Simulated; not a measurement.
input.yaml

```yaml
crystal:
  lattice:
    - [-1.6100263885, 1.6100263885, 1.6100263885]
    - [1.6100263885, -1.6100263885, 1.6100263885]
    - [1.6100263885, 1.6100263885, -1.6100263885]
  atoms:
    - { symbol: W, position: [0.0, 0.0, 0.0] }
hamiltonian:
  xc: blyp
  pseudopotentials:
    kind: paw
    paw:
      W: "pseudopotentials/W.paw"
basis:
  ecutwfc: 420
  fft_grid_basis: typed
kpoints:
  mp_grid: { grid: [22, 22, 22], shift: [0, 0, 0] }
magnetization:
  spin_polarized: false
scf:
  occupations: { method: fermi_dirac, width: 0.1 }
output:
  stress: true
```

Output

```
Engine: dft, x86_64-unknown-linux-gnu
Pseudopotentials: kind: paw
Pseudopotential: W, paw, valence charge 14, recommended cutoff 420 eV (normal) 
Functional definition: BLYP
  parameter beta = 0.0042
  parameter a = 0.04918
  parameter b = 0.132
  parameter c = 0.2533
  parameter d = 0.349
  exchange = b88_x(beta = beta)
  correlation = lyp_c(a = a, b = b, c = c, d = d)
Crystal: 1 atoms, lattice volume = 16.694 Å³
Basis set: ecut = 420 eV, 321 PW (Γ), exchange–correlation on 40×40×40 points (8 copies of the dense FFT grid, shifted against one another)
Bands: 11, of which v1, the nominal top of the filled ones, is band 7 counted from 1 (6 counted from 0)
Symmetry: 48 space group operations
Space group: Im-3m (ITA 229), of the structure as read, at distance tolerance 2.6e-5 Å
k-points: 328 of 10648
Non-local potential: W, projectors of the file, l = 0: 3, l = 1: 2, l = 2: 2, l = 3: 1
PAW form: soft (Blöchl's): semilocal exchange-correlation on the pseudo side does not see the compensation charge
PAW frozen core: W, regenerated for the run's functional, and the local potential with it (the file was generated under x = pbe(κ = 0.804, μ = 0.2195149727645171), c = pbe(β = 0.06672455060314922))
PAW one-centre angular grid: W, 590 points (default); XC on 64 Gauss nodes
Initial density: superposition of atomic densities (neutral atoms: chi_scale 0, normalization atom), corrected by the library's trained network
Initial wavefunctions: pseudopotential atomic-orbital guess
Functional: x = b88, c = lyp
SCF iter   1: F=—  HF=-10408.934152 eV  |F-HF|=—  |Δ(HF+E_count)|=         —  Δρ=1.03e-2  dr2=1.88e-2  ethr=1.77e-3  ⟨swp⟩=5.0  Hψ=19044  notcnv=0
SCF iter   2: F=—  HF=-10408.927804 eV  |F-HF|=—  |Δ(HF+E_count)|=   6.35e-3  Δρ=3.28e-3  dr2=1.04e-3  ethr=1.34e-4  ⟨swp⟩=2.2  Hψ=7316  notcnv=0
SCF iter   3: F=—  HF=-10408.927810 eV  |F-HF|=—  |Δ(HF+E_count)|=   6.07e-6  Δρ=1.03e-3  dr2=6.79e-5  ethr=7.46e-6  ⟨swp⟩=2.0  Hψ=4203  notcnv=0
SCF iter   4: F=—  HF=-10408.927835 eV  |F-HF|=—  |Δ(HF+E_count)|=   2.55e-5  Δρ=7.72e-5  dr2=3.42e-7  ethr=4.85e-7  ⟨swp⟩=2.3  Hψ=5889  notcnv=0
iter 5 did not close the SCF: its close was put off for the readings that it lacked (scf_convergence_deferred on its scf_iter line)
SCF iter   5: F=-10408.927835 eV  HF=-10408.927835 eV  |F-HF|=2.43e-8  |Δ(HF+E_count)|=   2.44e-7  Δρ=1.53e-5  dr2=2.93e-8  ethr=2.44e-9  ⟨swp⟩=2.0  Hψ=5720  notcnv=0
SCF iter   6: F=-10408.927835 eV  HF=-10408.927835 eV  |F-HF|=2.89e-10  |Δ(HF+E_count)|=   1.32e-8  Δρ=1.86e-6  dr2=4.08e-10  ethr=2.09e-10  ⟨swp⟩=2.0  Hψ=12486  notcnv=0
SCF 1 converged in 6 iterations: F = -10408.927835 eV  dr2 = 4.08e-10
SCF converged after 6 iterations
Free energy (F): -10408.927835 eV
Harris-Foulkes:  -10408.927835 eV  (|F-HF|=2.89e-10)
Internal energy: -10408.909666 eV  (E = F + TS)
E sigma→0 (E₀):  -10408.918751 eV
Entropy (-TS):   -0.018170 eV (-18.170 meV/atom)
Fermi energy:    21.823914 eV
--- Per-component energies (eV) ---
  E_band       = -91.768793
  E_kinetic    = 448.829092
  E_local      = -637.506481  (includes V_loc(G=0)·N_el)
  E_nonlocal   = 0.431900
  E_hartree    = 227.017210
  E_xc         = -262.482671
  E_vxc        = -233.100645  (∫ρ·V_xc dr)
  E_paw        = -8590.520453  (= ΣΔE_a)
  E_vpaw       = -124.457582  (= ΣTr[D̂ρ^β])
  E_aug_tail   = -0.000059  (compensation charges beyond the density's cutoff)
  E_ewald      = -1594.868209
  E_core_change = 0.190007  (= ΣΔE_core)
  E_smearing   = -0.018170  (= −TS)
  E_closure    = 0.000000  (closes the sum)
  Σ components = -10408.927835   (vs F -10408.927835, Δ=0.00e0)
--- Stress (GPa, compression-positive) ---
       -0.018244       0.000000      -0.000000
        0.000000      -0.018244      -0.000000
        0.000000      -0.000000      -0.018244
  P = ⅓ Tr σ = -0.0182 GPa (-0.182 kbar)
```

The BLYP equation of state behind this took 6 s (wall time) on 2 threads (processor not recorded). The program was a development build.
